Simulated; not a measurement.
Input

```yaml
crystal:
  lattice:
    - [3.0637742142, 0.0, 0.0]
    - [0.0, 3.0637742142, 0.0]
    - [0.0, 0.0, 3.0637742142]
  atoms:
    - { symbol: Sn, position: [0.0, 0.0, 0.0] }
hamiltonian:
  xc: revpbe
  pseudopotentials:
    kind: paw
    paw:
      Sn: "pseudopotentials/Sn.paw"
basis:
  ecutwfc: 420
  fft_grid_basis: typed
kpoints:
  mp_grid: { grid: [11, 11, 11], shift: [0, 0, 0] }
magnetization:
  spin_polarized: false
scf:
  occupations: { method: fermi_dirac, width: 0.1 }
  lower_state_search: "off"
output:
  stress: true
```

Terminal output

```
Engine: dft, aarch64-unknown-linux-gnu
Pseudopotentials: kind: paw
Pseudopotential: Sn, paw, valence charge 14, recommended cutoff 420 eV (normal) 
Functional definition: revPBE
  parameter kappa = 1.245
  parameter beta = 0.06672455060314922
  exchange = pbe_x(kappa = kappa, mu = beta*pi^2/3)
  correlation = pbe_c(beta = beta)
Crystal: 1 atoms, lattice volume = 28.759 Å³
Basis set: ecut = 420 eV, 587 PW (Γ)
Bands: 11, of which v1, the nominal top of the filled ones, is band 7 counted from 1 (6 counted from 0)
Symmetry: 48 space group operations
Space group: Pm-3m (ITA 221), of the structure as read, at distance tolerance 3.1e-5 Å
k-points: 56 of 1331
Non-local potential: Sn, projectors of the file, l = 0: 2, l = 1: 2, l = 2: 2, l = 3: 2
PAW form: soft (Blöchl's): semilocal exchange-correlation on the pseudo side does not see the compensation charge
PAW frozen core: Sn, regenerated for the run's functional, and the local potential with it (the file was generated under x = pbe(κ = 0.804, μ = 0.2195149727645171), c = pbe(β = 0.06672455060314922))
PAW one-centre angular grid: Sn, 590 points (default); XC on 64 Gauss nodes
Initial density: superposition of atomic densities (neutral atoms: chi_scale 0, normalization atom), corrected by the library's trained network
Initial wavefunctions: pseudopotential atomic-orbital guess
Functional: x = revpbe(κ = 1.245, μ = 0.2195149727645171), c = pbe(β = 0.06672455060314922)
SCF iter   1: F=—  HF=-6030.215001 eV  |F-HF|=—  |Δ(HF+E_count)|=         —  Δρ=2.06e-3  dr2=7.76e-4  ethr=1.77e-3  ⟨swp⟩=5.1  Hψ=3671  notcnv=0
SCF iter   2: F=—  HF=-6030.214253 eV  |F-HF|=—  |Δ(HF+E_count)|=   7.47e-4  Δρ=9.12e-4  dr2=2.18e-4  ethr=5.54e-6  ⟨swp⟩=2.2  Hψ=1396  notcnv=0
SCF iter   3: F=—  HF=-6030.214271 eV  |F-HF|=—  |Δ(HF+E_count)|=   1.72e-5  Δρ=3.03e-4  dr2=2.15e-5  ethr=1.56e-6  ⟨swp⟩=1.0  Hψ=612  notcnv=0
SCF iter   4: F=—  HF=-6030.214272 eV  |F-HF|=—  |Δ(HF+E_count)|=   1.02e-6  Δρ=3.56e-5  dr2=2.26e-7  ethr=1.54e-7  ⟨swp⟩=2.3  Hψ=1001  notcnv=0
iter 5 did not close the SCF: its close was put off for the readings that it lacked (scf_convergence_deferred on its scf_iter line)
SCF iter   5: F=-6030.214272 eV  HF=-6030.214272 eV  |F-HF|=1.38e-8  |Δ(HF+E_count)|=   3.45e-7  Δρ=7.63e-6  dr2=1.15e-8  ethr=1.61e-9  ⟨swp⟩=2.9  Hψ=1016  notcnv=0
SCF iter   6: F=-6030.214272 eV  HF=-6030.214272 eV  |F-HF|=9.28e-11  |Δ(HF+E_count)|=   7.05e-9  Δρ=7.04e-7  dr2=8.56e-11  ethr=8.25e-11  ⟨swp⟩=2.0  Hψ=1948  notcnv=0
SCF 1 converged in 6 iterations: F = -6030.214272 eV  dr2 = 8.56e-11
SCF converged after 6 iterations
Free energy (F): -6030.214272 eV
Harris-Foulkes:  -6030.214272 eV  (|F-HF|=9.28e-11)
Internal energy: -6030.191451 eV  (E = F + TS)
E sigma→0 (E₀):  -6030.202861 eV
Entropy (-TS):   -0.022821 eV (-22.821 meV/atom)
Fermi energy:    9.799577 eV
--- Per-component energies (eV) ---
  E_band       = -92.898618
  E_kinetic    = 186.191688
  E_local      = -908.013853  (includes V_loc(G=0)·N_el)
  E_nonlocal   = -32.825821
  E_hartree    = 556.191440
  E_xc         = -382.794424
  E_vxc        = -95.302436  (∫ρ·V_xc dr)
  E_paw        = -4142.108749  (= ΣΔE_a)
  E_vpaw       = -355.331392  (= ΣTr[D̂ρ^β])
  E_aug_tail   = -0.000000  (compensation charges beyond the density's cutoff)
  E_ewald      = -1306.850749
  E_core_change = 0.019018  (= ΣΔE_core)
  E_smearing   = -0.022821  (= −TS)
  E_closure    = 0.000000  (closes the sum)
  Σ components = -6030.214272   (vs F -6030.214272, Δ=0.00e0)
--- Stress (GPa, compression-positive) ---
        2.342503       0.000000       0.000000
        0.000000       2.342503       0.000000
        0.000000       0.000000       2.342503
  P = ⅓ Tr σ = 2.3425 GPa (23.425 kbar)
```

Timing: the revPBE equation of state behind this took 0.63 s (wall time) on 2 threads (processor not recorded). The program was a development build.
